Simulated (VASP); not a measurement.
# Pb: training a force field on the fly along a reaction coordinate

Pb, slab, 37 atoms in the cell. PBE, machine-learned force field trained on the fly; PAW potentials Pb (PBE set).

## Input

INCAR.step1:
```
SYSTEM = Pb
  PREC = Normal
  ENCUT = 240
  EDIFF = 1E-5
  LREAL = Auto
  ALGO = Fast
  NELMIN = 4
  NELM = 100
  ISYM = 0
  ISMEAR = 1
  SIGMA = 0.2
  LWAVE = .FALSE.
  LCHARG = .FALSE.
  IBRION = 0
  ISIF = 2
  TEBEG = 240
  POTIM = 2.0
  RANDOM_SEED = 955839 0 0
  MDALGO = 1
  ANDERSEN_PROB = 0.1
  NSW = 80
  INCREM = 0.0
  ML_LMLFF = .TRUE.
  ML_MODE = train
  ML_CTIFOR = 1E-6
  ML_WTSIF = 1E-10
  ML_NMDINT = 1
  ML_ICRITERIA = 0
```

INCAR.step2, as INCAR.step1 but for:
```
- TEBEG = 240
- RANDOM_SEED = 955839 0 0
- NSW = 80
- INCREM = 0.0
- ML_CTIFOR = 1E-6
- ML_NMDINT = 1
- ML_ICRITERIA = 0
+ TEBEG = 312
+ RANDOM_SEED = 626290 0 0
+ NSW = 1500
+ INCREM = 0.0028001655
+ ML_CTIFOR = 0.02
+ ML_NMDINT = 2
```

INCAR.step3, as INCAR.step2 but for:
```
- RANDOM_SEED = 626290 0 0
- INCREM = 0.0028001655
+ RANDOM_SEED = 696117 0 0
+ INCREM = -0.0028001655
```

INCAR.step4:
```
SYSTEM = Pb
  PREC = Normal
  ENCUT = 240
  EDIFF = 1E-5
  LREAL = Auto
  ALGO = Fast
  NELMIN = 4
  NELM = 100
  ISYM = 0
  ISMEAR = 1
  SIGMA = 0.2
  LWAVE = .FALSE.
  LCHARG = .FALSE.
  ML_LMLFF = .TRUE.
  ML_MODE = refit
  ML_WTSIF = 1E-10
```

INCAR.step5:
```
SYSTEM = Pb
  PREC = Normal
  ENCUT = 240
  ISYM = 0
  ISMEAR = 1
  SIGMA = 0.2
  LWAVE = .FALSE.
  LCHARG = .FALSE.
  ML_LMLFF = .TRUE.
  ML_MODE = run
  NWRITE = 0
  IBRION = 0
  ISIF = 2
  TEBEG = 240
  POTIM = 2.0
  RANDOM_SEED = 917581 0 0
  MDALGO = 1
  ANDERSEN_PROB = 0.04
  NSW = 3600
  ML_OUTBLOCK = 10
  LBLUEOUT = .TRUE.
  INCREM = 0.0011667356
```

INCAR.step6:
```
SYSTEM = Pb
  PREC = Normal
  ENCUT = 240
  ISYM = 0
  ISMEAR = 1
  SIGMA = 0.2
  LWAVE = .FALSE.
  LCHARG = .FALSE.
  ML_LMLFF = .TRUE.
  ML_MODE = run
  NWRITE = 2
  IBRION = -1
  NSW = 0
```

INCAR.step7:
```
SYSTEM = Pb
  PREC = Normal
  ENCUT = 240
  EDIFF = 1E-5
  LREAL = Auto
  ALGO = Fast
  NELMIN = 4
  NELM = 100
  ISYM = 0
  ISMEAR = 1
  SIGMA = 0.2
  LWAVE = .FALSE.
  LCHARG = .FALSE.
```

KPOINTS.step1:
```
k-points
0
Gamma
  1 2 1
```

KPOINTS.step5:
```
k-points
0
Gamma
  1 1 1
```

KPOINTS.step8:
```
k-points
0
Gamma
  2 2 1
```

ICONST:
```
X 25 0
X 27 0
X 28 0
X 33 0
X 35 0
X 36 0
X 37 0
S -2.33347123 -2.33347123 -2.33347123 -2.33347123 -2.33347123 -2.33347123 14.0008274 0
```

POSCAR.step1:
```
Pb
1.0
   14.0008274000      0.0000000000      0.0000000000
    0.0000000000     10.5006205500      0.0000000000
    0.0000000000      0.0000000000     17.9500400000
Pb
37
Selective dynamics
Direct
    0.7500000000      0.6666666700      0.3621161800  F F F
    1.0000000000      0.6666666700      0.3621161800  F F F
    0.2500000000      0.6666666700      0.3621161800  F F F
    0.5000000000      0.6666666700      0.3621161800  F F F
    0.7500000000      1.0000000000      0.3621161800  F F F
    1.0000000000      1.0000000000      0.3621161800  F F F
    0.2500000000      1.0000000000      0.3621161800  F F F
    0.5000000000      1.0000000000      0.3621161800  F F F
    0.7500000000      0.3333333400      0.3621161800  F F F
    1.0000000000      0.3333333400      0.3621161800  F F F
    0.2500000000      0.3333333400      0.3621161800  F F F
    0.5000000000      0.3333333400      0.3621161800  F F F
    0.8750000000      0.8333333400      0.5000000000  T T T
    0.1250000000      0.8333333400      0.5000000000  T T T
    0.3750000000      0.8333333400      0.5000000000  T T T
    0.6250000000      0.8333333400      0.5000000000  T T T
    0.8750000000      0.1666666700      0.5000000000  T T T
    0.1250000000      0.1666666700      0.5000000000  T T T
    0.3750000000      0.1666666700      0.5000000000  T T T
    0.6250000000      0.1666666700      0.5000000000  T T T
    0.8750000000      0.5000000000      0.5000000000  T T T
    0.1250000000      0.5000000000      0.5000000000  T T T
    0.3750000000      0.5000000000      0.5000000000  T T T
    0.6250000000      0.5000000000      0.5000000000  T T T
    0.7500000000      0.6666666700      0.6378838200  T T T
    1.0000000000      0.6666666700      0.6378838200  T T T
    0.2500000000      0.6666666700      0.6378838200  T T T
    0.5000000000      0.6666666700      0.6378838200  T T T
    0.7500000000      1.0000000000      0.6378838200  T T T
    1.0000000000      1.0000000000      0.6378838200  T T T
    0.2500000000      1.0000000000      0.6378838200  T T T
    0.5000000000      1.0000000000      0.6378838200  T T T
    0.7500000000      0.3333333400      0.6378838200  T T T
    1.0000000000      0.3333333400      0.6378838200  T T T
    0.2500000000      0.3333333400      0.6378838200  T T T
    0.5000000000      0.3333333400      0.6378838200  T T T
    0.3500000000      0.5000000000      0.7536381300  T T T
```

POSCAR.step6:
```
Pb
   1.00000000000000
    14.0008274000000004    0.0000000000000000    0.0000000000000000
     0.0000000000000000   10.5006205500000007    0.0000000000000000
     0.0000000000000000    0.0000000000000000   17.9500400000000013
  Pb
    37
Selective dynamics
Direct
  0.7500000000    0.6666666700    0.3621161800  F F F
  0.0000000000    0.6666666700    0.3621161800  F F F
  0.2500000000    0.6666666700    0.3621161800  F F F
  0.5000000000    0.6666666700    0.3621161800  F F F
  0.7500000000    0.0000000000    0.3621161800  F F F
  0.0000000000    0.0000000000    0.3621161800  F F F
  0.2500000000    0.0000000000    0.3621161800  F F F
  0.5000000000    0.0000000000    0.3621161800  F F F
  0.7500000000    0.3333333400    0.3621161800  F F F
  0.0000000000    0.3333333400    0.3621161800  F F F
  0.2500000000    0.3333333400    0.3621161800  F F F
  0.5000000000    0.3333333400    0.3621161800  F F F
  0.8724666500    0.8448256700    0.4988817100  T T T
  0.1105432500    0.8266471200    0.4985446400  T T T
  0.3739061600    0.8455682200    0.4886429100  T T T
  0.6152135200    0.8354094200    0.4961439900  T T T
  0.8751472500    0.1782051000    0.4913735400  T T T
  0.1216226800    0.1644348500    0.4936658800  T T T
  0.3607915000    0.1890971800    0.4981341300  T T T
  0.6259915500    0.1537586700    0.4988052800  T T T
  0.8652921900    0.4988037000    0.5011410600  T T T
  0.1173706900    0.5040756900    0.5041733000  T T T
  0.3736077500    0.5097457900    0.5014724100  T T T
  0.6172123400    0.4874587300    0.5076328800  T T T
  0.7423973500    0.6623452600    0.6522844700  T T T
  0.9791890800    0.6987799600    0.6403073900  T T T
  0.2501409400    0.6518807600    0.6457493200  T T T
  0.4996115000    0.7246562400    0.6577936900  T T T
  0.7658118100    0.9771976100    0.6332832000  T T T
 -0.0060183700    0.0215739400    0.6519902900  T T T
  0.2570427400    0.9676282200    0.6331117700  T T T
  0.5027616100    0.0201300900    0.6410712300  T T T
  0.7644647100    0.2994722400    0.6383093100  T T T
  0.9947627600    0.3134744600    0.6420103900  T T T
  0.2520349300    0.3308543600    0.6391133400  T T T
  0.4952634400    0.3918547200    0.6461842900  T T T
  0.3749354900    0.5026948400    0.7631650400  T T T
```

POSCAR.step9:
```
Pb
   1.00000000000000
    14.0008274000000004    0.0000000000000000    0.0000000000000000
     0.0000000000000000   10.5006205500000007    0.0000000000000000
     0.0000000000000000    0.0000000000000000   17.9500400000000013
  Pb
    37
Selective dynamics
Direct
  0.7500000000    0.6666666700    0.3621161800  F F F
  0.0000000000    0.6666666700    0.3621161800  F F F
  0.2500000000    0.6666666700    0.3621161800  F F F
  0.5000000000    0.6666666700    0.3621161800  F F F
  0.7500000000    0.0000000000    0.3621161800  F F F
  0.0000000000    0.0000000000    0.3621161800  F F F
  0.2500000000    0.0000000000    0.3621161800  F F F
  0.5000000000    0.0000000000    0.3621161800  F F F
  0.7500000000    0.3333333400    0.3621161800  F F F
  0.0000000000    0.3333333400    0.3621161800  F F F
  0.2500000000    0.3333333400    0.3621161800  F F F
  0.5000000000    0.3333333400    0.3621161800  F F F
  0.8958586100    0.8252808200    0.5018099600  T T T
  0.1351838100    0.8326632600    0.5082957800  T T T
  0.3922554400    0.8420942800    0.4877065000  T T T
  0.6302130100    0.8223516500    0.4949291500  T T T
  0.8597148500    0.1618257100    0.4998320800  T T T
  0.1231468500    0.1642844600    0.5025297200  T T T
  0.3710368700    0.1809279900    0.4962246000  T T T
  0.6140349700    0.1669122700    0.4803827800  T T T
  0.8735841900    0.4865371800    0.4983705900  T T T
  0.1298128600    0.5059362500    0.5083970700  T T T
  0.3706076500    0.5068670200    0.5073317500  T T T
  0.6176924300    0.4908395900    0.4921478600  T T T
  0.7308681000    0.6271265700    0.6252974600  T T T
  1.0012699100    0.6770639500    0.6428990100  T T T
  0.2457131300    0.6432660700    0.6387018900  T T T
  0.4755915400    0.7080154700    0.6374686900  T T T
  0.7565464400    1.0186680400    0.6370663500  T T T
 -0.0059689500   -0.0056245600    0.6296619100  T T T
  0.2689036200    0.9906164600    0.6257034000  T T T
  0.5174438500    0.0216748400    0.6212011600  T T T
  0.7274762300    0.3136538500    0.6442295700  T T T
  0.9924422600    0.3634382400    0.6439669300  T T T
  0.2269923500    0.3218031400    0.6446002400  T T T
  0.4833654400    0.3541256500    0.6359396100  T T T
  0.4817845600    0.5493872300    0.7671665300  T T T
```

Commands (each step's output is kept before the next begins):
```
cat potpaw_PBE.64/Pb/POTCAR > POTCAR
cp INCAR.step1 INCAR
cp KPOINTS.step1 KPOINTS
cp POSCAR.step1 POSCAR
mpirun -np 8 vasp_std > vasp.out
cp ML_ABN ../ML_AB
cp CONTCAR POSCAR
cp ../ML_AB ML_AB
cp INCAR.step2 INCAR
mpirun -np 8 vasp_std > vasp.out
cp ML_ABN ../ML_AB
cp CONTCAR POSCAR
cp ../ML_AB ML_AB
cp INCAR.step3 INCAR
mpirun -np 8 vasp_std > vasp.out
cp ML_ABN ../ML_AB
cp ML_FFN ../ML_FF.bayes
cp CONTCAR POSCAR
cp ../ML_AB ML_AB
cp INCAR.step4 INCAR
mpirun -np 8 vasp_std > vasp.out
cp ML_FFN ../ML_FF
cp ../ML_FF ML_FF
cp INCAR.step5 INCAR
cp KPOINTS.step5 KPOINTS
mpirun -np 8 vasp_gam > vasp.out
cp XDATCAR ../XDATCAR.path
# POSCAR: frame 29 of ../XDATCAR.path
cp INCAR.step6 INCAR
cp POSCAR.step6 POSCAR
mpirun -np 8 vasp_gam > vasp.out
rm ML_AB
# POSCAR: frame 29 of ../XDATCAR.path
cp INCAR.step7 INCAR
cp KPOINTS.step1 KPOINTS
mpirun -np 8 vasp_std > vasp.out
# POSCAR: frame 29 of ../XDATCAR.path
cp KPOINTS.step8 KPOINTS
mpirun -np 8 vasp_std > vasp.out
# POSCAR: frame 180 of ../XDATCAR.path
cp INCAR.step6 INCAR
cp KPOINTS.step5 KPOINTS
cp POSCAR.step9 POSCAR
mpirun -np 8 vasp_gam > vasp.out
# POSCAR: frame 180 of ../XDATCAR.path
cp INCAR.step7 INCAR
cp KPOINTS.step1 KPOINTS
mpirun -np 8 vasp_std > vasp.out
# POSCAR: frame 180 of ../XDATCAR.path
cp KPOINTS.step8 KPOINTS
mpirun -np 8 vasp_std > vasp.out
```

## Result

- Force error of the fit (eV/Å): 0.072
- Energy error of the fit (eV/atom): 0.0015
- DFT steps: 575

The training runs are MD at 240 to 312 K, 6.2 ps in all.

Reaction coordinate: Pb adatom hopping over a bridge on its (100) face.

Between a frame near the start and one halfway, the force field gives 0.459 eV and DFT 0.555 eV (0.575 eV on a denser k mesh).

So the force field is off by 0.10 eV there.

ICONST:
```
X 25 0
X 27 0
X 28 0
X 33 0
X 35 0
X 36 0
X 37 0
S -2.33347123 -2.33347123 -2.33347123 -2.33347123 -2.33347123 -2.33347123 14.0008274 0
```

ML_LOGFILE.step1:
```
# STATUS This line describes the overall status of each step.
# STATUS
# STATUS nstep ..... MD time step or input structure counter
# STATUS state ..... One-word description of step action
# STATUS             - "accurate"  (1) : Errors are low, force field is used
# STATUS             - "threshold" (2) : Errors exceeded threshold, structure is sampled from ab initio
# STATUS             - "learning"  (3) : Stored configurations are used for training force field
# STATUS             - "critical"  (4) : Errors are high, ab initio sampling and learning is enforced
# STATUS             - "predict"   (5) : Force field is used in prediction mode only, no error checking
# STATUS             - "predfast"  (6) : Prediction mode only, no error checking, no error estimates
# STATUS             - "interval"  (7) : Errors exceeded threshold, but too close to last sampling (ML_NMDINT)
# STATUS is ........ Integer representation of above one-word description (integer in parenthesis)
# STATUS doabin .... Perform ab initio calculation (T/F)
# STATUS iff ....... Force field available (T/F, False after startup hints to possible convergence problems)
[... 34 lines left out ...]
BEEF                   77   1.84829177E-06   1.12473921E-02   3.70562218E-03   1.00000000E-06   1.08347168E+00   6.24972179E-01
BEEF                   78   1.87154734E-06   1.15074849E-02   3.72864574E-03   1.00000000E-06   1.15959608E+00   6.67550812E-01
BEEF                   79   1.86656597E-06   1.12722679E-02   3.66931783E-03   1.00000000E-06   1.15452131E+00   6.65435989E-01
BEEF                   80   1.84772459E-06   1.10047458E-02   3.68370930E-03   1.00000000E-06   1.06892300E+00   6.16653922E-01
ERR                    77   2.04064967E-04   4.54248583E-02   3.85993397E+00
ERR                    78   1.78515826E-04   4.60625618E-02   5.25915863E+00
ERR                    79   1.74702153E-04   4.61399937E-02   5.23431243E+00
ERR                    80   2.12573802E-04   4.57904948E-02   3.71722302E+00
```

ML_LOGFILE.step2:
```
# STATUS This line describes the overall status of each step.
# STATUS
# STATUS nstep ..... MD time step or input structure counter
# STATUS state ..... One-word description of step action
# STATUS             - "accurate"  (1) : Errors are low, force field is used
# STATUS             - "threshold" (2) : Errors exceeded threshold, structure is sampled from ab initio
# STATUS             - "learning"  (3) : Stored configurations are used for training force field
# STATUS             - "critical"  (4) : Errors are high, ab initio sampling and learning is enforced
# STATUS             - "predict"   (5) : Force field is used in prediction mode only, no error checking
# STATUS             - "predfast"  (6) : Prediction mode only, no error checking, no error estimates
# STATUS             - "interval"  (7) : Errors exceeded threshold, but too close to last sampling (ML_NMDINT)
# STATUS is ........ Integer representation of above one-word description (integer in parenthesis)
# STATUS doabin .... Perform ab initio calculation (T/F)
# STATUS iff ....... Force field available (T/F, False after startup hints to possible convergence problems)
[... 34 lines left out ...]
BEEF                 1497   5.44442667E-06   1.67568829E-02   4.30186929E-03   1.63353200E-02   2.99281980E-01   1.74343305E-01
BEEF                 1498   5.35911466E-06   1.55974230E-02   4.19658806E-03   1.61933406E-02   2.99612231E-01   1.74396911E-01
BEEF                 1499   5.36545120E-06   1.57124718E-02   4.21539775E-03   1.61933406E-02   2.99804120E-01   1.74525733E-01
BEEF                 1500   5.38210034E-06   1.59017037E-02   4.24357370E-03   1.61933406E-02   3.00010229E-01   1.74648669E-01
ERR                  1464   1.20951840E-03   6.59983984E-02   5.62999737E+00
ERR                  1474   1.19679221E-03   6.60969060E-02   5.51097607E+00
ERR                  1484   1.21305443E-03   6.62666659E-02   5.47561192E+00
ERR                  1498   1.21202101E-03   6.64745428E-02   5.49795000E+00
```

ML_LOGFILE.step3:
```
# STATUS This line describes the overall status of each step.
# STATUS
# STATUS nstep ..... MD time step or input structure counter
# STATUS state ..... One-word description of step action
# STATUS             - "accurate"  (1) : Errors are low, force field is used
# STATUS             - "threshold" (2) : Errors exceeded threshold, structure is sampled from ab initio
# STATUS             - "learning"  (3) : Stored configurations are used for training force field
# STATUS             - "critical"  (4) : Errors are high, ab initio sampling and learning is enforced
# STATUS             - "predict"   (5) : Force field is used in prediction mode only, no error checking
# STATUS             - "predfast"  (6) : Prediction mode only, no error checking, no error estimates
# STATUS             - "interval"  (7) : Errors exceeded threshold, but too close to last sampling (ML_NMDINT)
# STATUS is ........ Integer representation of above one-word description (integer in parenthesis)
# STATUS doabin .... Perform ab initio calculation (T/F)
# STATUS iff ....... Force field available (T/F, False after startup hints to possible convergence problems)
[... 34 lines left out ...]
BEEF                 1497   4.96271651E-06   1.77037624E-02   4.62755603E-03   1.81486276E-02   2.82944983E-01   1.61051780E-01
BEEF                 1498   4.95085057E-06   1.76449886E-02   4.60944322E-03   1.81486276E-02   2.82824207E-01   1.61027400E-01
BEEF                 1499   4.95569844E-06   1.75736284E-02   4.58991662E-03   1.81486276E-02   2.82709283E-01   1.61001799E-01
BEEF                 1500   4.95585632E-06   1.74872431E-02   4.56888522E-03   1.81486276E-02   2.82603526E-01   1.60980306E-01
ERR                  1374   1.61301936E-03   7.25134998E-02   4.08286696E+00
ERR                  1466   1.62650843E-03   7.27471737E-02   4.02999587E+00
ERR                  1476   1.61042168E-03   7.29869960E-02   4.00997498E+00
ERR                  1487   1.60082785E-03   7.31954429E-02   3.99617317E+00
```

ML_LOGFILE.step4:
```
# STATUS This line describes the overall status of each step.
# STATUS
# STATUS nstep ..... MD time step or input structure counter
# STATUS state ..... One-word description of step action
# STATUS             - "accurate"  (1) : Errors are low, force field is used
# STATUS             - "threshold" (2) : Errors exceeded threshold, structure is sampled from ab initio
# STATUS             - "learning"  (3) : Stored configurations are used for training force field
# STATUS             - "critical"  (4) : Errors are high, ab initio sampling and learning is enforced
# STATUS             - "predict"   (5) : Force field is used in prediction mode only, no error checking
# STATUS             - "predfast"  (6) : Prediction mode only, no error checking, no error estimates
# STATUS             - "interval"  (7) : Errors exceeded threshold, but too close to last sampling (ML_NMDINT)
# STATUS is ........ Integer representation of above one-word description (integer in parenthesis)
# STATUS doabin .... Perform ab initio calculation (T/F)
# STATUS iff ....... Force field available (T/F, False after startup hints to possible convergence problems)
[... 19 lines left out ...]
# BEEF bee_max_stress ... Bayesian error estimate of stresses (max) (kB)
# BEEF bee_ave_stress ... Bayesian error estimate of stresses (average) (kB)
# BEEF              nstep       bee_energy    bee_max_force    bee_ave_force        threshold   bee_max_stress   bee_ave_stress
# BEEF                  2                3                4                5                6                7                8
# SPRSC This line shows the results of sparsification regarding the number
# SPRSC of reference structures and local reference configurations.
# SPRSC
STATUS                  0  learning  3      T      F         0         0
STATUS                  1  accurate  1      F      T         1         1
SPRSC                   0       575       575 Pb       182       182
ERR                     0   1.46006530E-03   7.15736957E-02   3.95795576E+00
```

VASP 6.6.1 took 5289 s on 8 cores (Intel Xeon Platinum 8375C @ 2.90GHz (Ice Lake)), a shared host.
